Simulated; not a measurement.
A run on InGa3N4, ordered on the zincblende lattice (R3m) with 8 atoms a cell left the output below. Cell and atoms come from a relaxation with r2SCAN.

The cell:
```xyz
8
Lattice="1.6317 0.9420 10.7460 -1.6317 0.9420 10.7460 0.0000 -1.8841 10.7460" Properties=species:S:1:pos:R:3 pbc="T T T"
Ga    1.6317    0.9420   10.6391
Ga    0.0000    0.0000    8.0692
Ga    0.0000    0.0000   16.2427
In    0.0000    0.0000   24.1935
N     0.0000    0.0000   10.0122
N     0.0000    0.0000   18.1871
N     0.0000    0.0000   26.3647
N     0.0000    0.0000    1.8106
```

Abridged output:
```
scf.n_extra_bands = 6 over 36 filled bands (N_el = 72.0): the run solves 42 bands
Functional definition: PBE
Crystal: 8 atoms, lattice volume = 99.106 Å³
Basis set: ecut = 420 eV, 1973 PW (Γ), FFT grids on a1−a2, a2, −a2+a3
Bands: 42, of which v1, the nominal top of the filled ones, is band 36 counted from 1 (35 counted from 0)
Symmetry: 6 space group operations
Space group: R3m (ITA 160)
k-points: 116 of 1000 (time reversal used)
preconditioner: auto → Resta (q_TF=auto, 2.587 Å⁻¹)  ε∞=5.2  [insulator: Δε(μ)=0.620 eV  σ=0.020 eV  ℏωp=31.6 eV]
SCF converged after 7 iterations
Free energy (F): -18484.817120 eV
Fermi energy:    10.312973 eV
--- Per-component energies (eV) ---
  E_band       = -15.076039
  E_kinetic    = 1115.127927
  E_local      = -7219.413664
  E_nonlocal   = 1838.391943
  E_hartree    = 3233.733772
  E_xc         = -660.703221
  E_vxc        = -576.921153
  E_paw        = -10646.494503
  E_vpaw       = -1639.730002
  E_ewald      = -6145.459583
--- Forces (eV/Å), atoms counted from 1 ---
  atom   1  Ga      0.00000      0.00000    -0.04495
  atom   2  Ga      0.00000      0.00000    -0.04158
  atom   3  Ga      0.00000      0.00000    -0.06604
  atom   4  In      0.00000      0.00000      0.11848
  atom   5  N       0.00000      0.00000      0.04222
  atom   6  N       0.00000      0.00000      0.04250
  atom   7  N       0.00000      0.00000    -0.04626
  atom   8  N       0.00000      0.00000    -0.00433
--- Stress (GPa, compression-positive) ---
        5.426441       0.000000       0.000000
        0.000000       5.426441       0.000000
        0.000000       0.000000       5.560117
  P = ⅓ Tr σ = 5.4710 GPa (54.710 kbar)
--- Band table (eV; the first three rows and the last of 116) ---
  k-point 0: bands = […, 8.9938, 9.2713, 9.2713, 9.5976, 9.9835, 9.9835, 10.5916, 13.0056, 13.2683, 13.8615, …]
  k-point 1: bands = […, 8.6268, 8.7877, 9.2171, 9.2377, 9.6116, 9.8773, 11.4316, 13.3873, 13.7409, 14.3993, …]
  k-point 2: bands = […, 8.0016, 8.3601, 8.4060, 8.9923, 9.3577, 9.6017, 12.3472, 13.8989, 14.5781, 15.1965, …]
  k-point 115: bands = […, 8.9031, 8.9031, 9.3540, 9.3540, 9.9616, 9.9616, 11.6120, 12.1397, 13.6166, 13.8660, …]
```

Q: Which of these blocks stood in the input: relax, gw, phonons, dielectric, magnetization (spin_orbit)?

A: None of them. A single point prints forces and stress when the output block asks for them.

Q: Which k mesh was typed?

A: 10×10×10, Γ-centred.

Q: How were the bands filled?

A: With smearing of width σ = 0.02 eV (Fermi-Dirac in this run).

Run as `dft run input.yaml --threads 4 --pin off --max-ram 6451MiB --backend cpu --events-out ev --progress --plain --runs-dir out`. Wall time 21 s on 4 threads of Arm Neoverse V1, with other jobs on the host; peak host memory 0.7 GiB.

No spin polarisation. The prototype was imposed, so other structures may be more stable.

No spin-orbit coupling is included; it can move band edges with weight on the heavy atoms by tenths of an eV.
